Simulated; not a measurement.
## Computed properties of SnC₂ (ordering on diamond)

All numbers come from an electronic-structure code. No magnetic order and no zero-point or thermal motion; the cell was built from a prototype and may be hypothetical.

Structure: an ordered 6-atom cell of SnC₂ on the diamond lattice (P-3m1) (no longer in that coordination), at its r2SCAN minimum. Space group P-3m1 (No. 164), trigonal; conventional cell a = 2.777 Å, c = 10.839 Å, 12.06 Å³ an atom. C is surrounded by 3 C at 1.67 Å and 1 Sn at 2.29 Å; C is surrounded by 4 C at 1.56–1.67 Å; Sn is surrounded by 1 C at 2.29 Å and 6 Sn at 2.78 Å.

```
C Sn
1.0
     2.77668    0.00000    0.00000
    -1.38834    2.40468    0.00000
     0.00000    0.00000   10.83924
C Sn
4 2
Direct
  0.33333 0.66667 0.61541
  0.00000 0.00000 0.42819
  0.00000 0.00000 0.57181
  0.66667 0.33333 0.38459
  0.66667 0.33333 0.17323
  0.33333 0.66667 0.82677
```

On this one geometry the levels give:
```csv
level,k mesh,gap (eV),kind,edges,least direct gap (eV),rough cost
PBE,12×12×2,none (overlap 4.38),–,–,–,5 core-seconds
PBE+SOC,12×12×2,none (overlap 4.22),–,–,–,25 core-seconds
r2SCAN,12×12×2,none (overlap 4.70),–,–,–,9 core-seconds
```
All runs use a smearing of 0.02 eV.
Wave cutoffs: 420 eV, 500 eV (r2SCAN).
Costs come from shared machines and give only the order; PBE's includes the band path. The runs had 4 threads of Intel(R) Xeon(R) 6975P-C (Granite Rapids) (shared host).

With r2SCAN the bands overlap by 4.70 eV (counted from 1, band 22 peaks at Γ and band 23 bottoms out at K): no gap. With PBE+SOC the bands overlap by 4.22 eV (counted from 1, band 44 peaks at Γ and band 45 bottoms out at K): no gap.

No level opens a gap, but no hybrid is among them, and semilocal functionals can close a real gap.

Only the levels marked +SOC include spin-orbit coupling.

Where bands overlap the cell is a metal at that level, and these k meshes limit energies, forces and stress.
